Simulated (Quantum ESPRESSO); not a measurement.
Write an ASE script for Quantum ESPRESSO 7.5 that does the following.

- Task: single point
- Functional: BEEF-vdW
- Potentials or basis: SSSP 1.3 efficiency PBE
- Cutoff: 748 eV
- Density cutoff: 5987 eV
- k mesh: 8 × 8 × 4
- Occupations: methfessel-paxton, width 0.136 eV
- Spin: no spin polarisation
- Mixing beta: 0.5
- Most SCF iterations: 120
- SCF threshold: 8e-10 Ry

The structure of Zr2BAs lies in POSCAR:

```
Zr2BAs
1.0
    3.2950342800      0.0000000000      0.0000000000
    0.0000000000      3.2950342800      0.0000000000
    0.0000000000      0.0000000000      6.4635576800
Zr B As
2 1 1
Direct
    0.5000000000      0.5000000000      0.2758051500
    0.5000000000      0.5000000000      0.7241948500
    0.0000000000      0.0000000000      0.5000000000
    0.0000000000      0.0000000000      0.0000000000
```

The cell was built by a generator and needn't be a form met in nature.

The input as run:

run.py

```python
import numpy as np
from ase.calculators.espresso import Espresso, EspressoProfile
from ase.io import read

atoms = read('POSCAR')

input_data = {
    'control': {'calculation': 'scf', 'prefix': 'pwscf', 'outdir': './tmp', 'tprnfor': True, 'tstress': True, 'disk_io': 'nowf'},
    'system': {'ecutwfc': 55.0, 'ecutrho': 440.0, 'nbnd': 24, 'input_dft': 'beef-vdw', 'occupations': 'smearing', 'smearing': 'mp', 'degauss': 0.00999582},
    'electrons': {'conv_thr': 8e-10, 'electron_maxstep': 120, 'mixing_beta': 0.5},
}
pseudopotentials = {'Zr': 'Zr_pbe_v1.uspp.F.UPF', 'As': 'As.pbe-n-rrkjus_psl.0.2.UPF', 'B': 'b_pbe_v1.4.uspp.F.UPF'}
profile = EspressoProfile(command='pw.x', pseudo_dir='pseudo')
dft = Espresso(profile=profile, input_data=input_data, pseudopotentials=pseudopotentials, kpts=(8, 8, 4), koffset=(0, 0, 0))
atoms.calc = dft

print(f'energy {atoms.get_potential_energy():.8f} eV')
print('forces (eV/A)')
print(np.round(atoms.get_forces(), 6))
print('stress (eV/A^3, Voigt)')
print(np.round(atoms.get_stress(), 8))
print(f'Fermi level {dft.get_fermi_level():.4f} eV')
```

Potentials or basis: SSSP 1.3 efficiency PBE.

The run is started by

```console
$ OMP_NUM_THREADS=1 python run.py
```

It gave:

```
Pressure               : -6.5 GPa
Largest force          : 0.301 eV/Å
Band gap on the k mesh : none (metal or under the smearing width)
```

Caveat: the potentials were made for another functional, which shifts forces and pressure.

Wall time 2.1 min on 1 thread of Intel(R) Xeon(R) Platinum 8488C (Sapphire Rapids), on a shared host, peak memory 0.36 GiB.
